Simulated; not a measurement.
An input for a plane-wave PAW code:

```yaml
crystal:
  lattice:
    - [0.0, 3.5872598459, 3.5872598459]
    - [3.5872598459, 0.0, 3.5872598459]
    - [3.5872598459, 3.5872598459, 0.0]
  atoms:
    - { symbol: Th, position: [0.0, 0.0, 0.0] }
    - { symbol: Sb, position: [0.25, 0.25, 0.25] }
basis:
  ecutwfc: 420
  ecutrho_ratio: 4
kpoints:
  mp_grid: { grid: [8, 8, 8] }
hamiltonian:
  xc: pbe
scf:
  occupations: { method: gaussian, width: 0.05 }
output:
  forces: true
  stress: true
  eigenvalues: true
  populations: true
  hubbard: { sites: [{ species: Th, l: f }] }
magnetization:
  noncollinear: true
  spin_orbit: true
```

The start was a prototype's sites filled with these elements. The Crystallography Open Database lists the compound in space group Fm-3m (rock salt), so this is a trial structure.

Q: Before reading the output: what should come out?

A: Pressure -1.7 GPa, gap on the mesh zero (metallic) (PBE+SOC).

The output:

```
Pseudopotentials: kind: paw_fr
Pseudopotential: Th, paw_fr, valence charge 12, recommended cutoff 420 eV (normal), Th.paw#standard-fr
Pseudopotential: Sb, paw_fr, valence charge 15, recommended cutoff 420 eV (normal), Sb.paw#standard-fr
Crystal: 2 atoms, lattice volume = 92.325 Å³
Basis set: ecut = 420 eV, 1807 PW (Γ), exchange–correlation on 72×72×72 points (8 copies of the dense FFT grid, shifted against one another)
Bands: 36, of which v1, the nominal top of the filled ones, is band 27 counted from 1 (26 counted from 0)
Symmetry: 24 space group operations + 24 with time reversal
Magnetic group: BNS 216.75 (UNI 1577), of the structure as read, at distance tolerance 4.5e-5 Å
k-points: 29 of 512 (time reversal used)
Projection manifold: j_resolved (fully-relativistic pseudo-atomic orbitals)
Initial density: superposition of atomic densities (chi_scale 0.1, normalization cell, long waves kept (reshape's long-wave potential 0.00 eV rms))
Initial wavefunctions: pseudopotential atomic-orbital guess
Functional: x = pbe(κ = 0.804, μ = 0.21951), c = pbe(β = 0.06672)
```

SCF trace (energy estimate counted from the last row):
```
iteration  ΔE (eV)  density residual (eV)  M (μB)
        1   -0.105                5.76e-1  0.00e0
        2   -0.038                3.29e-1  0.00e0
        3  1.8e-03                2.29e-2  0.00e0
        4  9.8e-04                2.76e-3  0.00e0
        5  3.0e-04                3.22e-4  0.00e0
        6  3.1e-05                7.13e-5  0.00e0
        7  8.0e-06                8.45e-6  0.00e0
        8    0.000                9.42e-7  0.00e0
        9    0.000                2.26e-7  0.00e0
       10    0.000                1.27e-8  0.00e0
```

```
SCF 1 converged in 10 iterations: F = -19793.965285 eV  dr2 = 1.27e-8
SCF converged after 10 iterations
Magnetization: |M| = 0.0000 μB,  M = (+0.0000, +0.0000, +0.0000) μB
Absolute magnetization: 0.0000 μB (∫|m|)
  site 0: m = (+0.0000, +0.0000, +0.0000) μB, |m| = 0.0000 μB  (R = 1.28 Å)
  site 1: m = (+0.0000, +0.0000, +0.0000) μB, |m| = 0.0000 μB  (R = 1.28 Å)
Free energy (F): -19793.965285 eV
E sigma→0 (E₀):  -19793.964247 eV
Entropy (-TS):   -0.002076 eV (-1.038 meV/atom)
Fermi energy:    7.999906 eV
--- Forces (eV/Å), atoms counted from 1 ---
  atom   1  Th     0.00000000     0.00000000     0.00000000
  atom   2  Sb     0.00000000     0.00000000     0.00000000
--- Stress (GPa, compression-positive) ---
       -1.687175       0.000000       0.000000
        0.000000      -1.687175       0.000000
        0.000000       0.000000      -1.687175
  P = ⅓ Tr σ = -1.6872 GPa (-16.872 kbar)
--- Löwdin populations: 2 sites ---
  site symbol       q [e]
     0     Th     11.6271
     1     Sb     15.2810
--- Occupation matrices: 1 shell (Löwdin-built; ε = 2.00e-2, provisional) ---
  Th0 f_5F spinor Tr n = 0.3871  λ = 0.016 0.016 0.019 0.019 0.019 0.019 0.028 0.028 0.032 0.032 0.032 0.032 0.046 0.046
```

Run times: of two timed runs behind this (inputs of 2 atoms), the shorter took 25 s of wall time and the longer 51 s, on 4 threads (processor not recorded). Among them: PBE single point with spin-orbit coupling, 25 s. The program was a development build.
